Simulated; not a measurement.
Method: DFT PBE, scalar-relativistic, plane waves, PAW, and for the lanthanide a 4f-in-core norm-conserving potential. All cells share a 630 eV cutoff and Γ-centred k meshes spaced at most about 0.3 Å⁻¹ (about 0.25 or finer for metals, 2π included). No spin polarisation in the final relaxations.

These are static total energies at zero pressure.

Compare these two cells of Dy2Be, each relaxed at this level.

A.

```
Dy Be
1.0
     0.00000    3.37030    3.37030
     3.37030    0.00000    3.37030
     3.37030    3.37030    0.00000
Dy Be
2 1
Direct
  0.25000 0.25000 0.25000
  0.75000 0.75000 0.75000
  0.00000 0.00000 0.00000
```

B.

```
Dy Be
1.0
     5.30367    0.00000    0.00000
    -2.65184    4.59311    0.00000
     0.00000    0.00000    3.06813
Dy Be
2 1
Direct
  0.33333 0.66667 0.50000
  0.66667 0.33333 0.50000
  0.00000 0.00000 0.50000
```

Problem. Which is lower in energy, and by how much?

Solution. A is lower, by 0.55 eV/atom. A has the fluorite type, space group Fm-3m (No. 225), 25.5 Å³/atom and no gap on its mesh; B has space group P6/mmm (No. 191), 24.9 Å³/atom and no gap. Counting all near atoms (those within 1.25 times the shortest distance at each site; a plus sign parts nearer from farther groups), A has Dy 4+6, Be 8 and B has Dy 8, Be 8. Even the lower one lies +0.30 eV/atom against the reference forms of the elements (uncorrected), so neither is stable at this level. In A, Dy is surrounded by 4 Be at 2.92 Å and 6 Dy at 3.37 Å; Be is surrounded by 8 Dy at 2.92 Å. In B, Dy is surrounded by 3 Be at 3.06 Å and 5 Dy at 3.06–3.07 Å; Be is surrounded by 6 Dy at 3.06 Å and 2 Be at 3.07 Å. Both come from invented guesses. A third cell relaxed alike, in P-3m1, lies 8 meV/atom below the lower of the two.

Cells relaxed within their symmetry can be saddle points.

The lanthanide is trivalent by construction, without f bands, f moments or other valences.

Timing: 3 of the runs behind this (PBE cell relaxation; inputs of 3 atoms) took 47 s to 7.7 min of wall time each, on one thread of Intel Xeon at 2.5 GHz (Skylake/Cascade Lake). Launch command: `dft run input.yaml --threads 1 --pin off --max-ram 2560MiB --backend cpu --events-out ev --progress --plain --runs-dir out`. The hosts were shared, and the program was a development build.
